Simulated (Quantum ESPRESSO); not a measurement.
# ZnS (F-43m): phonons by linear response, part 4 of 5

How does ZnS (F-43m) vibrate, and is this structure a minimum?

Quantum ESPRESSO 7.5; DFT LDA, scalar-relativistic, plane waves, PseudoDojo norm-conserving pseudopotentials.

So far. Step 9 (Zone-centre analysis): The rule moves no optical mode by more than 0.1 cm⁻¹. Step 12 (The LO-TO splitting (1 0 0)): The field moves one mode, from 291 to 347 cm⁻¹; the others stay.

The database entry behind the starting cell differs from later determinations by our own check (about 0.1 % short), so it need not match the best structure at ambient conditions.

## 15. Zone-centre response, volume × 0.97

Contents of ph.in:

```
phonons
 &inputph
    prefix='x',
    outdir='./tmp',
    fildyn='s.dyn',
    tr2_ph=1.0d-18,
    epsil=.true.,
 /
0.000000000000 0.000000000000 0.000000000000
```

The run is started by

```bash
> OMP_NUM_THREADS=1 mpirun -n 4 ph.x -nk 4 -in ph.in > ph.out
```

Log:

```text
[banners, grids, parts of the stress and lines that vanish by symmetry left out]
[banner, memory and clock lines left out]
Program PHONON v.7.5

     ./tmp/x.save/

     IMPORTANT: XC functional enforced from input :
     Exchange-correlation= PW
                           (   1   4   0   0   0   0   0)
     Any further DFT definition will be discarded
     Please, verify this is what you really want

     G-vector sticks info

     Reading collected, re-writing distributed wavefunctions in ./tmp/

     Number and degeneracy of irreps per q-point
       N         xq(1)         xq(2)         xq(3)   N irreps
       1   0.000000000   0.000000000   0.000000000       2
        3   3

     Calculation of q =    0.0000000   0.0000000   0.0000000

     phonons

     bravais-lattice index     =            2
     lattice parameter (alat)  =       9.9097  a.u.
     unit-cell volume          =     243.2857 (a.u.)^3
     number of atoms/cell      =            2
     number of atomic types    =            2
     kinetic-energy cut-off    =      92.0000  Ry
     charge density cut-off    =     368.0000  Ry
     convergence threshold     =      1.0E-18
     beta                      =       0.7000
     number of iterations used =            4
     Exchange-correlation= PW
                           (   1   4   0   0   0   0   0)

     celldm(1)=    9.90966  celldm(2)=    0.00000  celldm(3)=    0.00000
     celldm(4)=    0.00000  celldm(5)=    0.00000  celldm(6)=    0.00000

     crystal axes: (cart. coord. in units of alat)
               a(1) = ( -0.5000  0.0000  0.5000 )
               a(2) = (  0.0000  0.5000  0.5000 )
               a(3) = ( -0.5000  0.5000  0.0000 )

     reciprocal axes: (cart. coord. in units 2 pi/alat)
               b(1) = ( -1.0000 -1.0000  1.0000 )
               b(2) = (  1.0000  1.0000  1.0000 )
               b(3) = ( -1.0000  1.0000 -1.0000 )

     Atoms inside the unit cell:

     Cartesian axes

     site n.  atom      mass           positions (alat units)
        1  Zn     65.3800   tau(    1) = (   -0.25000    0.25000    0.25000  )
        2  S      32.0600   tau(    2) = (    0.00000    0.00000    0.00000  )

     Computing dynamical matrix for
                    q = (   0.0000000   0.0000000   0.0000000 )

     25 Sym.Ops. (with q -> -q+G )

     G cutoff =  915.3893  (  29003 G-vectors)     FFT grid: ( 45, 45, 45)
     number of k points=    47
                       cart. coord. in units 2pi/alat
        k(    1) = (   0.0000000   0.0000000   0.0000000), wk =   0.0020000
        k(    2) = (  -0.1000000   0.1000000  -0.1000000), wk =   0.0160000
        k(    3) = (  -0.2000000   0.2000000  -0.2000000), wk =   0.0160000
        [... further k-points left out ...]

     PseudoPot. # 1 for Zn read from file:
     ./pseudo/Zn.upf
     Pseudo is Norm-conserving + core correction, Zval = 20.0
     Using radial grid of 1296 points,  6 beta functions with:
                l(1) =   0
                l(2) =   0
                l(3) =   1
                l(4) =   1
                l(5) =   2
                l(6) =   2

     PseudoPot. # 2 for S  read from file:
     ./pseudo/S.upf
     Pseudo is Norm-conserving + core correction, Zval =  6.0
     Using radial grid of 1132 points,  6 beta functions with:
                l(1) =   0
                l(2) =   0
                l(3) =   1
                l(4) =   1
                l(5) =   2
                l(6) =   2

     Mode symmetry, T_d (-43m)  point group:

     Electric field:
     Dielectric constant
     Born effective charges as d Force / d E

     Atomic displacements:
     There are    2 irreducible representations

     Representation     1      3 modes -  To be done

     Representation     2      3 modes -  To be done

     Alpha used in Ewald sum =   2.8000

     Electric Fields Calculation

      iter #   1   av.it.:   8.6
      thresh= 1.000E-02 alpha_mix =  0.700 |ddv_scf|^2 =  6.651E-08

      iter #   2   av.it.:  17.8
      thresh= 2.579E-05 alpha_mix =  0.700 |ddv_scf|^2 =  6.576E-09

      iter #   3   av.it.:  17.2
      thresh= 8.109E-06 alpha_mix =  0.700 |ddv_scf|^2 =  4.950E-11

      iter #   4   av.it.:  17.8
      thresh= 7.036E-07 alpha_mix =  0.700 |ddv_scf|^2 =  1.437E-12

      iter #   5   av.it.:  18.0
      thresh= 1.199E-07 alpha_mix =  0.700 |ddv_scf|^2 =  5.941E-14

      iter #   6   av.it.:  17.7
      thresh= 2.437E-08 alpha_mix =  0.700 |ddv_scf|^2 =  4.078E-16

      iter #   7   av.it.:  17.9
      thresh= 2.019E-09 alpha_mix =  0.700 |ddv_scf|^2 =  7.541E-18

      iter #   8   av.it.:  18.5
      thresh= 2.746E-10 alpha_mix =  0.700 |ddv_scf|^2 =  3.504E-20

     End of electric fields calculation

          Dielectric constant in cartesian axis

          (       6.243266891      -0.000000000      -0.000000000 )
          (       0.000000000       6.243266891      -0.000000000 )
          (       0.000000000       0.000000000       6.243266891 )

          Effective charges (d Force / dE) in cartesian axis without acoustic sum rule applied (asr)

           atom    1  Zn    Mean Z*:        1.86425
      Ex  (        1.86425        0.00000        0.00000 )
      Ey  (       -0.00000        1.86425        0.00000 )
      Ez  (        0.00000        0.00000        1.86425 )
           atom    2  S     Mean Z*:       -1.86822
      Ex  (       -1.86822        0.00000        0.00000 )
      Ey  (        0.00000       -1.86822        0.00000 )
      Ez  (        0.00000        0.00000       -1.86822 )

          Effective charges Sum: Mean:       -0.00397
             -0.00397        0.00000        0.00000
              0.00000       -0.00397        0.00000
              0.00000        0.00000       -0.00397

          Effective charges (d Force / dE) in cartesian axis with asr applied:
           atom    1  Zn    Mean Z*:        1.86624
      E*x (        1.86624       -0.00000        0.00000 )
      E*y (       -0.00000        1.86624       -0.00000 )
      E*z (        0.00000       -0.00000        1.86624 )
           atom    2  S     Mean Z*:       -1.86624
      E*x (       -1.86624        0.00000       -0.00000 )
      E*y (        0.00000       -1.86624        0.00000 )
      E*z (       -0.00000        0.00000       -1.86624 )

     Representation #   1 modes #   1   2   3

     Self-consistent Calculation

      iter #   1   av.it.:   8.7
      thresh= 1.000E-02 alpha_mix =  0.700 |ddv_scf|^2 =  1.124E-07

      iter #   2   av.it.:  17.8
      thresh= 3.352E-05 alpha_mix =  0.700 |ddv_scf|^2 =  1.129E-08

      iter #   3   av.it.:  17.5
      thresh= 1.063E-05 alpha_mix =  0.700 |ddv_scf|^2 =  1.255E-10

      iter #   4   av.it.:  17.2
      thresh= 1.120E-06 alpha_mix =  0.700 |ddv_scf|^2 =  4.039E-13

      iter #   5   av.it.:  18.2
      thresh= 6.355E-08 alpha_mix =  0.700 |ddv_scf|^2 =  2.833E-15

      iter #   6   av.it.:  18.3
      thresh= 5.322E-09 alpha_mix =  0.700 |ddv_scf|^2 =  7.641E-17

[...]
End of self-consistent calculation

     Convergence has been achieved

     Representation #   2 modes #   4   5   6

     Self-consistent Calculation

[...]
iter #   3   av.it.:  18.3
      thresh= 8.734E-05 alpha_mix =  0.700 |ddv_scf|^2 =  2.719E-09

      iter #   4   av.it.:  18.4
      thresh= 5.214E-06 alpha_mix =  0.700 |ddv_scf|^2 =  2.148E-10

      iter #   5   av.it.:  18.5
      thresh= 1.466E-06 alpha_mix =  0.700 |ddv_scf|^2 =  1.184E-12

      iter #   6   av.it.:  19.1
      thresh= 1.088E-07 alpha_mix =  0.700 |ddv_scf|^2 =  3.851E-15

      iter #   7   av.it.:  18.7
      thresh= 6.205E-09 alpha_mix =  0.700 |ddv_scf|^2 =  1.803E-16

      iter #   8   av.it.:  18.8
      thresh= 1.343E-09 alpha_mix =  0.700 |ddv_scf|^2 =  2.006E-18

      iter #   9   av.it.:  18.6
      thresh= 1.416E-10 alpha_mix =  0.700 |ddv_scf|^2 =  1.134E-20

     End of self-consistent calculation

     Convergence has been achieved

     Number of q in the star =    1
     List of q in the star:
          1   0.000000000   0.000000000   0.000000000

          Dielectric constant in cartesian axis

          (       6.243266891      -0.000000000      -0.000000000 )
          (       0.000000000       6.243266891      -0.000000000 )
          (       0.000000000       0.000000000       6.243266891 )

          Effective charges (d Force / dE) in cartesian axis without acoustic sum rule applied (asr)

           atom    1  Zn    Mean Z*:        1.86425
      Ex  (        1.86425        0.00000        0.00000 )
      Ey  (       -0.00000        1.86425        0.00000 )
      Ez  (        0.00000        0.00000        1.86425 )
           atom    2  S     Mean Z*:       -1.86822
      Ex  (       -1.86822        0.00000        0.00000 )
      Ey  (        0.00000       -1.86822        0.00000 )
      Ez  (        0.00000        0.00000       -1.86822 )

          Effective charges Sum: Mean:       -0.00397
             -0.00397        0.00000        0.00000
              0.00000       -0.00397        0.00000
              0.00000        0.00000       -0.00397

          Effective charges (d Force / dE) in cartesian axis with asr applied:
           atom    1  Zn    Mean Z*:        1.86624
      E*x (        1.86624       -0.00000        0.00000 )
      E*y (       -0.00000        1.86624       -0.00000 )
      E*z (        0.00000       -0.00000        1.86624 )
           atom    2  S     Mean Z*:       -1.86624
      E*x (       -1.86624        0.00000       -0.00000 )
      E*y (        0.00000       -1.86624        0.00000 )
      E*z (       -0.00000        0.00000       -1.86624 )

     Diagonalizing the dynamical matrix

     q = (    0.000000000   0.000000000   0.000000000 )

 **************************************************************************
     freq (    1) =      -0.085956 [THz] =      -2.867180 [cm-1]
     freq (    2) =      -0.085956 [THz] =      -2.867180 [cm-1]
     freq (    3) =      -0.085956 [THz] =      -2.867180 [cm-1]
     freq (    4) =       9.198125 [THz] =     306.816420 [cm-1]
     freq (    5) =       9.198125 [THz] =     306.816420 [cm-1]
     freq (    6) =       9.198125 [THz] =     306.816420 [cm-1]
 **************************************************************************

     Mode symmetry, T_d (-43m)  point group:

     freq (   1-   3) =         -2.9  [cm-1]   --> T_2  G_15 P_4   I+R
     freq (   4-   6) =        306.8  [cm-1]   --> T_2  G_15 P_4   I+R
```

Wall time 7.5 min (4 MPI ranks of Intel Xeon Platinum 8375C at 2.90GHz (Ice Lake), shared host); 30 min of CPU time.

This step gave:

| Quantity | Value |
| --- | --- |
| miss of the charge sum rule | 0.003970 e |
| largest acoustic frequency at the zone centre before the sum rule | -2.87 cm⁻¹ |
| highest optical zone-centre mode (no LO-TO term) | 306.8 cm⁻¹ |
| lowest optical zone-centre mode | 306.8 cm⁻¹ |
| mean high-frequency dielectric constant | 6.243 |
| largest Born charge in size (third of the trace) | 1.868 e |

Born charge (rows field, columns displacement), before the sum rule (e), principal values of the symmetric part by kind of site:

| atom | atoms with these values | low | middle | high | mean |
| --- | --- | --- | --- | --- | --- |
| Zn1 | 1 | 1.86 | 1.86 | 1.86 | 1.86 |
| S2 | 1 | -1.87 | -1.87 | -1.87 | -1.87 |

In full for S2:

```
-1.87  0.00  0.00
 0.00 -1.87  0.00
 0.00  0.00 -1.87
```

High-frequency dielectric tensor:

```
6.24 0.00 0.00
0.00 6.24 0.00
0.00 0.00 6.24
```

The highest optical mode without the LO-TO term lies at 306.8 cm⁻¹.

## 16. Ground state, volume × 1.03

Contents of scf.in:

```
 &control
    calculation='scf',
    prefix='x',
    outdir='./tmp',
    pseudo_dir='./pseudo',
    tprnfor=.true.,
    tstress=.true.,
 /
 &system
    ibrav=2,
    celldm(1)=10.10991219,
    nat=2,
    ntyp=2,
    ecutwfc=92.0,
    occupations='fixed',
    nbnd=15,
 /
 &electrons
    conv_thr=1.0d-12,
    mixing_beta=0.7,
    electron_maxstep=100,
 /
ATOMIC_SPECIES
 Zn     65.3800  Zn.upf
 S      32.0600  S.upf
ATOMIC_POSITIONS crystal
 Zn     0.250000000   0.250000000   0.250000000
 S      0.000000000   0.000000000   0.000000000
K_POINTS automatic
 10 10 10 0 0 0
```

The run is started by

```bash
> OMP_NUM_THREADS=1 mpirun -n 4 pw.x -nk 4 -in scf.in > scf.out
```

Log:

```text
[banners, grids, parts of the stress and lines that vanish by symmetry left out]
[banner, memory and clock lines left out]
Program PWSCF v.7.5

[...]
kinetic-energy cutoff     =      92.0000  Ry
     charge density cutoff     =     368.0000  Ry
     scf convergence threshold =      1.0E-12
[...]
Exchange-correlation= SLA  PW   NOGX NOGC
                           (   1   4   0   0   0   0   0)
[...]
24 Sym. Ops. (no inversion) found
[...]
number of k points=    47
[...]
End of self-consistent calculation
[...]
highest occupied, lowest unoccupied level (ev):     7.4763    9.4674
!    total energy              =    -440.08010269 Ry
[...]
convergence has been achieved in  10 iterations
[...]
atom    1 type  1   force =     0.00000000    0.00000000    0.00000000
     atom    2 type  2   force =     0.00000000   -0.00000000    0.00000000
     Total force =     0.000000     Total SCF correction =     0.000000
[...]
total   stress  (Ry/bohr**3)                   (kbar)     P=      -23.55
[...]
XML data file, charge density, pseudopotentials, collected wavefunctions
```

It took 18 s on 4 MPI ranks.

Numbers from this step:

- volume per atom: 19.14 Å³
- pressure: -2.355 GPa
- gap on the k-mesh: 1.991 eV

(Part 4 of 5 ends here.)

[Host names and launcher messages were left out of these logs when they were recorded.]

[Logs are printed without paths, hosts, clocks, repeated set-up lines and the standing remarks that a program may print on its own settings, such as how far it seeks lower states.]

[Hosts, paths, dates, database ids (printed as entryN), source tags and the programs' standing remarks are cut or masked in the printed files.]
